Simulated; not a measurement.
# CuNi: a closer look at a trial structure

The task, for CuNi: see whether it has a gap, which orbitals make up the states near it and how charge is shared, tighten the relaxation and compute its phonons.

Computed with an electronic-structure code (DFT PBE, scalar-relativistic, plane waves, PAW, unless a step's input says otherwise).

1 further run of the same task is left out (set aside as unsound or not needed).

## (1) The starting structure

It takes space group P4/mmm (No. 123, tetragonal). Conventional cell: a = 2.507 Å, b = 2.507 Å, c = 3.609 Å, α = 90.00°, β = 90.00°, γ = 90.00°. Around Cu (site symmetry 4/mmm) lie 4 Cu at 2.51 Å and 8 Ni at 2.53 Å. Ni (site symmetry 4/mmm) is surrounded by 4 Ni at 2.51 Å and 8 Cu at 2.53 Å.

As a file:

```cif
data_structure
_symmetry_space_group_name_H-M 'P4/mmm'
_symmetry_Int_Tables_number 123
_cell_length_a 2.5068
_cell_length_b 2.5068
_cell_length_c 3.6095
_cell_angle_alpha 90.000
_cell_angle_beta 90.000
_cell_angle_gamma 90.000
_cell_volume 22.68
loop_
_atom_site_label
_atom_site_type_symbol
_atom_site_symmetry_multiplicity
_atom_site_Wyckoff_symbol
_atom_site_fract_x
_atom_site_fract_y
_atom_site_fract_z
_atom_site_occupancy
Cu1 Cu 1 d 0.50000 0.50000 0.50000 1
Ni1 Ni 1 a 0.00000 0.00000 0.00000 1
```

It is the end of an earlier relaxation with the same method, from a database cell with other species swapped in; it needn't be the stable form of this composition. At a tolerance of 0.05 Å it has space group P4/mmm (No. 123); it has 11.34 Å³/atom, an uncorrected energy of +0.05 eV/atom over the elements.

## (2) Static run: bands, density of states and charges

File input.yaml:

```yaml
crystal:
  lattice:
    - [2.5067713389, 0.0, 0.0]
    - [0.0, 2.5067713389, 0.0]
    - [0.0, 0.0, 3.6094999082]
  atoms:
    - { symbol: Cu, position: [0.5, 0.5, 0.5] }
    - { symbol: Ni, position: [0.0, 0.0, 0.0] }
basis:
  ecutwfc: 420
kpoints:
  mp_grid: { grid: [22, 22, 16] }
  band_path:
    path:
      - [[0.0, 0.0, 0.0], [0.0, 0.5, 0.0], [0.5, 0.5, 0.0], [0.0, 0.0, 0.0], [0.0, 0.0, 0.5], [0.0, 0.5, 0.5], [0.5, 0.5, 0.5], [0.0, 0.0, 0.5]]
      - [[0.0, 0.5, 0.0], [0.0, 0.5, 0.5]]
      - [[0.5, 0.5, 0.0], [0.5, 0.5, 0.5]]
    npoints: 14
hamiltonian:
  xc: pbe
scf:
  occupations: { method: gaussian, width: 0.1 }
  n_extra_bands: 6
output:
  forces: true
  stress: true
  eigenvalues: true
  populations: true
  dos: { projected: true, de: 0.02, nscf_kmesh: { grid: [27, 27, 20] } }
  bader: true
  write_density: true
  write_potential: true
  elf: true
  volumetric_format: npy
checkpoint:
  read: start.run
  write: ck
  compress: false
  write_wavefunctions: false
  write_every: 100000
```

Launch:

```
> dft run input.yaml --threads 1 --pin off --max-ram 2560MiB --backend cpu --events-out ev --progress --plain --runs-dir out
```

Output:

```text
Warning: checkpoint.read: spin treatment differs: saved collinear, current unpolarized; the saved charge density seeds this run and the saved magnetisation is not carried: this deck is unpolarised; the saved density holds an absolute magnetisation of 8.1e-5 μB; saved orbitals and DFT+U occupations are not carried; the saved PAW projector densities are carried summed over spin
Warning: RAYON_NUM_THREADS=1 ignored (pool sized by the plan → 1); use --threads N
scf.n_extra_bands = 6 over 19 filled bands (N_el = 37.0): the run solves 25 bands
Engine: dft, x86_64-unknown-linux-gnu
Pseudopotentials: kind: paw
Pseudopotential: Cu, paw, valence charge 19, recommended cutoff 420 eV (normal), Cu.paw
Pseudopotential: Ni, paw, valence charge 18, recommended cutoff 420 eV (normal), Ni.paw
Functional definition: PBE
  parameter kappa = 0.804
  parameter beta = 0.06672455060314922
  exchange = pbe_x(kappa = kappa, mu = beta*pi^2/3)
  correlation = pbe_c(beta = beta)
Crystal: 2 atoms, lattice volume = 22.682 Å³
Basis set: ecut = 420 eV, 453 PW (Γ), exchange–correlation on 36×36×50 points (8 copies of the dense FFT grid, shifted against one another)
Bands: 25, of which v1, the nominal top of the filled ones, is band 19 counted from 1 (18 counted from 0)
Symmetry: 16 space group operations
Space group: P4/mmm (ITA 123), of the structure as read, at distance tolerance 2.8e-5 Å
k-points: 702 of 7744
Non-local potential: Cu, projectors of the file, l = 0: 3, l = 1: 2, l = 2: 3, l = 3: 1
Non-local potential: Ni, projectors of the file, l = 0: 3, l = 1: 2, l = 2: 3, l = 3: 1
PAW form: soft (Blöchl's): semilocal exchange-correlation on the pseudo side does not see the compensation charge
PAW one-centre angular grid: Cu, 590 points (default); XC on 64 Gauss nodes
PAW one-centre angular grid: Ni, 590 points (default); XC on 64 Gauss nodes
Initial density: read from a saved state, or passed on in memory by an earlier SCF of this step, an earlier step, the calling program or the single point that the run made first
Initial wavefunctions: pseudopotential atomic-orbital guess
Functional: x = pbe(κ = 0.804, μ = 0.2195149727645171), c = pbe(β = 0.06672455060314922)
iter 1 solved again at ethr=2.55e-9 eV; its pass at ethr=3.10e-3 eV (dr2=9.42e-7 eV) is discarded
SCF iter   1: F=—  HF=-12464.797151 eV  |F-HF|=—  |Δ(HF+E_count)|=         —  Δρ=8.26e-7  dr2=3.79e-11  ethr=2.55e-9  ⟨swp⟩=3.8  Hψ=120973  notcnv=0
preconditioner: auto → none  [metal: Δε(μ)=0.006 eV  Ē_g=13.128 eV  σ=0.100 eV  W_gap=0.04  n_scr=6 (ndim 8)  ℏωp=35.7 eV  f_vac=0.000  D(μ)=2.24/eV (n_scr^D=28)]
iter 2 did not close the SCF: its close was put off for the readings that it lacked (scf_convergence_deferred on its scf_iter line)
SCF iter   2: F=-12464.797166 eV  HF=-12464.797166 eV  |F-HF|=3.64e-12  |Δ(HF+E_count)|=   1.46e-5  Δρ=4.41e-7  dr2=1.05e-11  ethr=1.00e-12  ⟨swp⟩=3.2  Hψ=37360  notcnv=0
iter 3 did not close the SCF: its close was put off for the readings that it lacked (scf_convergence_deferred on its scf_iter line)
SCF iter   3: F=-12464.797166 eV  HF=-12464.797166 eV  |F-HF|=5.46e-12  |Δ(HF+E_count)|=    0.00e0  Δρ=2.84e-7  dr2=4.90e-12  ethr=1.00e-12  ⟨swp⟩=1.0  Hψ=17550  notcnv=0
iter 4 did not close the SCF: its close was put off for the readings that it lacked (scf_convergence_deferred on its scf_iter line)
SCF iter   4: F=-12464.797166 eV  HF=-12464.797166 eV  |F-HF|=1.82e-12  |Δ(HF+E_count)|=  3.64e-12  Δρ=6.20e-8  dr2=2.21e-13  ethr=1.00e-12  ⟨swp⟩=1.0  Hψ=17550  notcnv=0
iter 5 did not close the SCF: its close was put off for the readings that it lacked (scf_convergence_deferred on its scf_iter line)
SCF iter   5: F=-12464.797166 eV  HF=-12464.797166 eV  |F-HF|=0.00e0  |Δ(HF+E_count)|=  1.82e-12  Δρ=3.34e-8  dr2=5.95e-14  ethr=1.00e-12  ⟨swp⟩=1.0  Hψ=17550  notcnv=0
SCF iter   6: F=-12464.797166 eV  HF=-12464.797166 eV  |F-HF|=0.00e0  |Δ(HF+E_count)|=  3.64e-12  Δρ=1.94e-8  dr2=1.72e-14  ethr=1.00e-12  ⟨swp⟩=2.5  Hψ=51738  notcnv=0
SCF 1 converged in 6 iterations: F = -12464.797166 eV  dr2 = 1.72e-14
NSCF: frozen V_eff on 129 k-points
NSCF: frozen V_eff on 1155 k-points
SCF converged after 6 iterations
Free energy (F): -12464.797166 eV
Harris-Foulkes:  -12464.797166 eV  (|F-HF|=0.00e0)
Internal energy: -12464.785941 eV  (E = F + TS)
E sigma→0 (E₀):  -12464.791554 eV
Entropy (-TS):   -0.011225 eV (-5.612 meV/atom)
Fermi energy:    17.153350 eV
--- Per-component energies (eV) ---
  E_band       = -641.453212
  E_kinetic    = 582.948165
  E_local      = -7489.933108  (includes V_loc(G=0)·N_el)
  E_nonlocal   = 1026.413014
  E_hartree    = 3221.263703
  E_xc         = -174.302226
  E_vxc        = -224.846898  (∫ρ·V_xc dr)
  E_paw        = -3293.395477  (= ΣΔE_a)
  E_vpaw       = -978.562479  (= ΣTr[D̂ρ^β])
  E_aug_tail   = 0.000684  (compensation charges beyond the density's cutoff)
  E_ewald      = -6337.780696
  E_smearing   = -0.011225  (= −TS)
  E_closure    = -0.000000  (closes the sum)
  Σ components = -12464.797166   (vs F -12464.797166, Δ=0.00e0)
--- Forces (eV/Å), atoms counted from 1 ---
  atom   1  Cu     0.00000000     0.00000000     0.00000000
  atom   2  Ni    -0.00000000     0.00000000     0.00000000
  max |Σ_I F_I| component: 4.96e-29 eV/Å
--- Stress (GPa, compression-positive) ---
       -0.045923       0.000000       0.000000
        0.000000      -0.045923       0.000000
        0.000000       0.000000      -0.048711
  P = ⅓ Tr σ = -0.0469 GPa (-0.469 kbar)
--- Band table (eV; the first three rows and the last of 702) ---
  k-point 0: bands = ["-95.2801", "-85.4577", "-52.6363", "-52.6141", "-52.6141", "-45.8480", "-45.8480", "-45.7772", "8.1556", "12.7000", "13.1312", "14.7382", "14.7382", "15.0604", "15.4270", "15.9871", "17.0621", "17.0621", "17.0918", "19.0601", "25.3529", "31.5800", "31.5800", "36.2377", "39.3448"]
  k-point 1: bands = ["-95.2801", "-85.4577", "-52.6363", "-52.6141", "-52.6141", "-45.8480", "-45.8480", "-45.7773", "8.2036", "12.6992", "13.1420", "14.7471", "14.7471", "15.0475", "15.4289", "15.9660", "17.0435", "17.0435", "17.0897", "18.7979", "25.7135", "31.6525", "31.6525", "36.2530", "39.3608"]
  k-point 2: bands = ["-95.2801", "-85.4577", "-52.6363", "-52.6141", "-52.6141", "-45.8480", "-45.8480", "-45.7775", "8.3470", "12.6915", "13.1738", "14.7732", "14.7732", "15.0098", "15.4342", "15.8996", "16.9900", "16.9900", "17.0835", "18.1627", "26.6520", "31.8685", "31.8685", "36.3011", "39.4110"]
  k-point 701: bands = ["-95.2681", "-85.4371", "-52.6777", "-52.6777", "-52.6236", "-45.9456", "-45.9456", "-45.7586", "13.1073", "13.8274", "13.8274", "14.0397", "14.8829", "14.8829", "15.1363", "15.9587", "16.6481", "17.5815", "24.3554", "24.3554", "24.5000", "24.5000", "26.4386", "26.7659", "26.9397"]
--- Löwdin populations: 2 sites ---
  site symbol       q [e]
     0     Cu     18.7417
     1     Ni     17.8683
  spilling = 0.010542 (of n_electrons = 37.000000)
--- Bader charges: 2 sites ---
  site symbol  charge [e]  shift [e]
     0     Cu      0.0358     0.0003
     1     Ni     -0.0358     0.0003
  estimated error of the sums over rays = 1.5e-4 e
```

Wall time 2.6 min (1 thread of AMD EPYC (Zen 3), shared host); peak memory 0.7 GiB.

start.run is the saved state of the run that this one goes on from.

Site by site:

```csv
atom,Löwdin electrons,Bader charge (e),Bader volume (Å³)
Cu1,18.74,+0.04,11.2
Ni2,17.87,-0.04,11.5
```

The Löwdin counts miss 0.39 of the 37 electrons, which the atomic orbitals do not span, so they are no charges.

bands.tsv at the labelled points (eV, zero at the Fermi level; the bands nearest the Fermi level):

```
point  band 15  band 16  band 17  band 18  band 19  band 20  band 21  band 22
    Γ    -1.73    -1.17    -0.09    -0.09    -0.06     1.91     8.20    14.43
    X    -1.97    -1.96    -0.92    -0.41     0.20     1.53    10.70    10.79
    M    -0.29    -0.29    -0.09     0.43     2.29     2.29     8.52     8.78
    Γ    -1.73    -1.17    -0.09    -0.09    -0.06     1.91     8.20    14.43
    Z    -2.12    -1.68    -1.17    -0.63    -0.63    -0.12    18.26    18.26
    R    -0.97    -0.59    -0.46    -0.33    -0.13    -0.01     4.95     5.32
    A    -2.02    -1.20    -0.51     0.43     7.20     7.20     7.35     7.35
    Z    -2.12    -1.68    -1.17    -0.63    -0.63    -0.12    18.26    18.26
    X    -1.97    -1.96    -0.92    -0.41     0.20     1.53    10.70    10.79
    R    -0.97    -0.59    -0.46    -0.33    -0.13    -0.01     4.95     5.32
    M    -0.29    -0.29    -0.09     0.43     2.29     2.29     8.52     8.78
    A    -2.02    -1.20    -0.51     0.43     7.20     7.20     7.35     7.35
```

States per cell in windows of 1 eV, from dos.tsv and pdos.tsv (zero at the Fermi level):

| from | to | total | Cu 4s | Cu 3d | Ni 4s | Ni 3d |
| --- | --- | --- | --- | --- | --- | --- |
| -8 | -7 | 0.19 | 0.10 | 0.00 | 0.08 | 0.00 |
| -7 | -6 | 0.29 | 0.15 | 0.02 | 0.11 | 0.01 |
| -6 | -5 | 0.46 | 0.18 | 0.07 | 0.16 | 0.04 |
| -5 | -4 | 1.67 | 0.22 | 0.88 | 0.23 | 0.31 |
| -4 | -3 | 4.09 | 0.10 | 3.03 | 0.06 | 0.84 |
| -3 | -2 | 4.93 | 0.09 | 3.52 | 0.09 | 1.15 |
| -2 | -1 | 4.00 | 0.04 | 1.36 | 0.09 | 2.38 |
| -1 | 0 | 5.29 | 0.06 | 0.86 | 0.06 | 4.24 |
| 0 | 1 | 0.90 | 0.13 | 0.12 | 0.09 | 0.48 |
| 1 | 2 | 0.59 | 0.10 | 0.04 | 0.11 | 0.18 |
| 2 | 3 | 0.55 | 0.08 | 0.03 | 0.10 | 0.11 |
| 3 | 4 | 0.43 | 0.06 | 0.01 | 0.06 | 0.05 |
| 4 | 5 | 0.31 | 0.03 | 0.01 | 0.03 | 0.03 |
| 5 | 6 | 0.50 | 0.13 | 0.01 | 0.12 | 0.04 |

A further 16 or so states lie below the table's range.

Density in a lattice plane of the grid's cell (edges 2.51 and 3.61 Å, at 0.000 of the third edge), which holds Ni.

Values in e/Å³, 12 rows by 8 columns:
```
28.29 13.12  2.24  0.46  0.30  0.46  2.24 13.12
 4.31  2.48  0.75  0.32  0.26  0.32  0.75  2.48
 0.67  0.51  0.33  0.25  0.24  0.25  0.33  0.51
 0.24  0.24  0.23  0.24  0.24  0.24  0.23  0.24
 0.17  0.18  0.21  0.25  0.28  0.25  0.21  0.18
 0.16  0.17  0.21  0.27  0.32  0.27  0.21  0.17
 0.17  0.18  0.21  0.25  0.28  0.25  0.21  0.18
 0.24  0.24  0.23  0.24  0.24  0.24  0.23  0.24
 0.67  0.51  0.33  0.25  0.24  0.25  0.33  0.51
 4.31  2.48  0.75  0.32  0.26  0.32  0.75  2.48
28.29 13.12  2.24  0.46  0.30  0.46  2.24 13.12
60.78 26.39  3.67  0.56  0.32  0.56  3.67 26.39
```
Columns run along the first of these edges and rows up along the second, over one cell in 8 and 12 even steps from the bottom left corner. Atoms in the plane (fractional): Ni at (0.00, 0.00).

ELF in the same plane.

Values, 12 rows by 8 columns:
```
0.54 0.41 0.24 0.18 0.24 0.18 0.24 0.41
0.31 0.26 0.19 0.20 0.28 0.20 0.19 0.26
0.18 0.17 0.19 0.27 0.31 0.27 0.19 0.17
0.19 0.21 0.25 0.28 0.29 0.28 0.25 0.21
0.23 0.24 0.25 0.24 0.24 0.24 0.25 0.24
0.23 0.24 0.24 0.23 0.22 0.23 0.24 0.24
0.23 0.24 0.25 0.24 0.24 0.24 0.25 0.24
0.19 0.21 0.25 0.28 0.29 0.28 0.25 0.21
0.18 0.17 0.19 0.27 0.31 0.27 0.19 0.17
0.31 0.26 0.19 0.20 0.28 0.20 0.19 0.26
0.54 0.41 0.24 0.18 0.24 0.18 0.24 0.41
0.73 0.53 0.28 0.18 0.23 0.18 0.28 0.53
```
Columns run along the first of these edges and rows up along the second, over one cell in 8 and 12 even steps from the bottom left corner. Atoms in the plane (fractional): Ni at (0.00, 0.00).

Both are smooth fields of the valence electrons: close to the nuclei they are not physical.

(Part 1 of 3 ends here.)
